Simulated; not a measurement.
# Kick test of a cell of Zn4Se3S

The cell was found from a structure generator's guess, not taken from experiment.

The calculation used DFT PBE, scalar-relativistic, plane waves, PAW. Plane waves to 420 eV, a k mesh through Γ of 12×12×2 on the computed 8-atom cell and Gaussian smearing (0.02 eV); no spin polarisation.

The cell below (8 atoms, space group P3m1 (No. 156)) is relaxed within its symmetry.

```yaml
crystal:
  lattice:
    - [3.99922, 0.00000, 0.00000]
    - [-1.99961, 3.46343, 0.00000]
    - [0.00000, 0.00000, 13.10579]
  atoms:
    - { symbol: Zn, position: [0.00000, 0.00000, 0.00806] }
    - { symbol: Zn, position: [0.00000, 0.00000, 0.49785] }
    - { symbol: Zn, position: [0.33333, 0.66667, 0.24228] }
    - { symbol: Zn, position: [0.66667, 0.33333, 0.75262] }
    - { symbol: Se, position: [0.00000, 0.00000, 0.68684] }
    - { symbol: Se, position: [0.33333, 0.66667, 0.43233] }
    - { symbol: Se, position: [0.66667, 0.33333, 0.94206] }
    - { symbol: S, position: [0.00000, 0.00000, 0.18797] }
```

For the test it was strained at random (σ = 1.5 % a component), the atoms were moved at random (σ = 0.05 Å), and all was relaxed again on a coarse 6×6×1 mesh (in the run’s order of axes) with 0.10 eV smearing, with no symmetry imposed.

Task: Is the structure stable against such a distortion?

Result: It returns, within 1 meV/atom of the unmoved cell on that mesh and with the same symmetry when read at 0.1 Å. So it is stable against the distortions that fit this cell and that this random move excites. Modes that don't fit the cell aren't tested.

Wall times with 8 atoms in the input, where recorded: PBE single point, 12 s; PBE cell relaxation (2 runs), 2.7 to 3.7 min each. They ran on one thread of AMD EPYC (Zen 3). Launch command: `dft run input.yaml --threads 1 --pin off --max-ram 2560MiB --backend cpu --events-out ev --progress --plain --runs-dir out`. This isn't a like-for-like benchmark. The hosts were shared, so the times are rough. The program was a development build.
